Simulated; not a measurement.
## A disordered cell of NaGdS2 beside its crystal

All numbers are calculated (PBEsol, collinear spin, no spin-orbit coupling; PAW set soft_2, 420 eV), not measured. The crystal was solved on a k mesh of 9×9×9 points, the disordered cell on 2×2×2.

The crystal, relaxed (space group 166):

```yaml
crystal:
  lattice:
    - [1.99074, 1.14935, 6.57126]
    - [-1.99074, 1.14935, 6.57126]
    - [0.00000, -2.29871, 6.57126]
  atoms:
    - { symbol: Na, position: [0.50000, 0.50000, 0.50000] }
    - { symbol: Gd, position: [0.00000, 0.00000, 0.00000] }
    - { symbol: S, position: [0.25704, 0.25704, 0.25704] }
    - { symbol: S, position: [0.74296, 0.74296, 0.74296] }
```

16 atoms were packed at random into a cubic cell of 22 % more volume than the crystal, run there for 720 fs with a thermostat set to 1870 K, cooled for 720 fs (to 390 K at the end) and relaxed with the volume free. That is too short for the atoms to find their places (mean square shift in the hot run: Na 0.6, Gd 0.4, S 2.5 Å²), so the result is one frozen random packing, not an equilibrated glass.

| neighbours | within (Å) | crystal, mean (range) | disordered, mean (range) | mean distance, crystal (Å) | mean distance, disordered (Å) |
| --- | --- | --- | --- | --- | --- |
| S around Gd | 3.57 | 6.0 | 5.0 | 2.75 | 2.69 |
| S around Na | 3.78 | 6.0 | 4.8 (4 to 5) | 2.91 | 2.95 |

The disordered cell lies 0.26 eV an atom above the crystal and takes 21 % more volume. That lies within a few per cent of the volume it was packed at and isn't the density of an equilibrated glass. Its gap on the mesh is 1.72 eV, against 1.79 eV in the crystal. Bader charges: Na 0.83 to 0.85 e, Gd 1.74 to 1.76 e, S -1.35 to -1.24 e.

The disordered cell:

```
NaGdS2 disordered
1.0
     7.5782    0.0000    0.0000
     0.0000    7.5782    0.0000
     0.0000    0.0000    7.5782
Gd Na S
4 4 8
Direct
  0.4665 0.6337 0.4359
  0.2008 0.5753 0.9889
  0.9578 0.6648 0.5422
  0.8276 0.1391 0.7634
  0.2335 0.0645 0.0773
  0.3922 0.1400 0.6271
  0.7446 0.7712 0.0616
  0.7034 0.2166 0.2313
  0.7180 0.4076 0.5610
  0.5075 0.5070 0.1244
  0.0378 0.8542 0.8254
  0.6995 0.9060 0.4607
  0.2349 0.4714 0.6477
  0.1697 0.7776 0.2904
  0.9862 0.3146 0.0317
  0.5543 0.0493 0.9275
```

Caveats: Gd without a U keeps its half-filled shell, but its 4f levels lie too near the Fermi level; open f or d shells may hold a state above the lowest; relaxed at the zone centre alone, so forces of up to 0.3 eV/Å are left on the mesh used here; the cell was held cubic, which leaves uneven stresses of up to 1.0 GPa; one small cell; the crystal itself isn't shown to be the stable phase.

Wall times, where recorded: PBEsol cell relaxation (3 runs, 4 to 16 atoms), 12 to 25 s each; PBEsol single point (16 atoms), 40 s; PBEsol dynamics run (2 runs, 16 atoms), 7.4 to 8.1 min each. They ran on 8 threads of Arm Neoverse V1. Launch command: `dft run input.yaml --threads 8 --pin off --max-ram 14336MiB --backend cpu --events-out ev --progress --plain --runs-dir out`. Each time covers all that its run computed. The hosts were shared with other jobs. The program was a development build.
